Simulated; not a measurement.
Band table of PtSeO (1T layer)

```yaml
crystal:
  lattice:
    - [3.48157, 0.00000, 0.00000]
    - [-1.74079, 3.01513, 0.00000]
    - [0.00000, 0.00000, 18.24550]
  atoms:
    - { symbol: Pt, position: [0.00000, 0.00000, 0.50985] }
    - { symbol: O, position: [0.33333, 0.66667, 0.56154] }
    - { symbol: Se, position: [0.66667, 0.33333, 0.43846] }
```

The layer was relaxed from a prototype, whose stability wasn't tested.

Computed with an electronic-structure code; functional PBE, scalar-relativistic. Settings: a Γ-centred 15×15×1 k mesh, Fermi–Dirac smearing of 0.03 eV, no spin polarisation. Methods: LAPW: all electrons, basis error target 1 meV/atom.

Spin–orbit coupling is left out, which matters for the heavy atoms. Where bands touch without spin–orbit coupling, it can open a gap.

Path points, in fractions of the reciprocal vectors: Γ (0.000, 0.000, 0.000), M (0.500, 0.000, 0.000), K (0.333, 0.333, 0.000). Levels in eV from the valence-band top; bands 30 to 46, counted from the lowest band of the run. The gap is 0.84 eV.

```
# k(1/Å) point b30 b31 b32 b33 b34 b35 b36 b37 b38 b39 b40 b41 b42 b43 b44 b45 b46
0.000 Γ -17.14 -14.05 -5.72 -5.72 -5.44 -2.85 -2.85 -1.73 -0.82 -0.82 -0.42 3.09 3.09 3.90 5.23 6.31 6.94
0.149 - -17.12 -14.04 -5.80 -5.68 -5.29 -2.98 -2.92 -1.74 -1.04 -0.76 -0.23 2.78 3.01 4.05 5.35 6.41 7.26
0.298 - -17.04 -13.98 -5.85 -5.55 -5.03 -3.38 -3.09 -1.90 -1.09 -0.67 -0.06 2.10 2.84 4.44 5.70 6.66 7.80
0.447 - -16.95 -13.88 -5.81 -5.38 -4.86 -3.84 -3.25 -2.07 -1.02 -0.67 -0.03 1.46 2.68 4.96 6.22 6.95 7.64
0.595 - -16.85 -13.74 -5.78 -5.22 -5.07 -3.84 -3.29 -2.17 -1.18 -0.85 -0.18 1.24 2.60 5.56 6.54 7.00 7.60
0.744 - -16.77 -13.56 -6.10 -5.12 -5.05 -3.55 -3.15 -2.25 -1.59 -1.20 -0.47 1.47 2.61 5.80 6.42 7.28 8.03
0.893 - -16.72 -13.41 -6.50 -5.08 -4.77 -3.31 -2.85 -2.46 -1.80 -1.63 -0.80 1.83 2.65 5.37 6.72 7.62 8.84
1.042 M -16.70 -13.35 -6.66 -5.07 -4.61 -3.25 -2.63 -2.60 -1.90 -1.77 -0.98 2.00 2.67 5.17 6.71 8.43 8.56
1.128 - -16.70 -13.35 -6.63 -5.08 -4.59 -3.28 -2.85 -2.43 -2.04 -1.67 -0.91 1.96 2.61 5.24 6.84 8.45 8.60
1.214 - -16.70 -13.33 -6.57 -5.10 -4.55 -3.40 -3.04 -2.44 -2.06 -1.58 -0.74 1.81 2.52 5.43 7.18 8.51 8.71
1.300 - -16.69 -13.31 -6.47 -5.13 -4.49 -3.67 -3.12 -2.60 -1.92 -1.51 -0.57 1.55 2.50 5.66 7.66 8.57 8.92
1.386 - -16.68 -13.28 -6.33 -5.19 -4.45 -3.91 -3.16 -2.77 -1.78 -1.45 -0.45 1.27 2.54 5.92 8.15 8.54 9.28
1.472 - -16.68 -13.24 -6.18 -5.31 -4.47 -4.00 -3.20 -2.92 -1.67 -1.37 -0.40 1.03 2.59 6.17 8.28 8.58 9.40
1.558 - -16.67 -13.22 -6.02 -5.46 -4.52 -3.95 -3.23 -3.05 -1.61 -1.31 -0.39 0.89 2.64 6.37 8.00 8.92 9.42
1.644 K -16.67 -13.21 -5.95 -5.55 -4.53 -3.91 -3.24 -3.11 -1.60 -1.28 -0.39 0.84 2.66 6.45 7.88 9.23 9.26
1.815 - -16.68 -13.26 -6.07 -5.32 -4.57 -4.09 -3.22 -2.82 -1.60 -1.41 -0.32 0.97 2.54 6.32 8.04 8.53 9.57
1.987 - -16.72 -13.41 -6.00 -5.07 -4.77 -4.33 -3.19 -2.22 -1.82 -1.31 -0.17 1.26 2.18 6.36 7.14 8.57 8.96
2.159 - -16.79 -13.63 -5.77 -5.19 -4.80 -4.32 -3.33 -2.10 -1.50 -0.95 -0.05 1.61 1.77 6.04 6.77 7.64 8.42
2.331 - -16.90 -13.82 -5.77 -5.31 -4.79 -3.97 -3.46 -2.09 -1.10 -0.68 0.00 1.58 2.14 5.26 6.49 7.15 8.14
2.503 - -17.02 -13.96 -5.85 -5.50 -4.95 -3.44 -3.26 -1.95 -1.08 -0.64 -0.03 1.99 2.64 4.60 5.86 6.76 8.04
2.675 - -17.11 -14.03 -5.81 -5.66 -5.25 -3.01 -2.96 -1.76 -1.07 -0.75 -0.20 2.70 2.98 4.10 5.39 6.44 7.36
2.847 Γ -17.14 -14.05 -5.72 -5.72 -5.44 -2.85 -2.85 -1.73 -0.82 -0.82 -0.42 3.09 3.09 3.90 5.23 6.31 6.94
```

Cost: the run behind this (3 atoms in its input) took 4.7 min of wall time on one thread of Arm Neoverse V2, with a peak memory of 0.82 GiB. Command: `dft run input.yaml --threads 1 --pin off --max-ram 3584MiB --backend cpu --events-out ev --progress --plain --runs-dir out`. The host was shared with other jobs. The program was a development build.
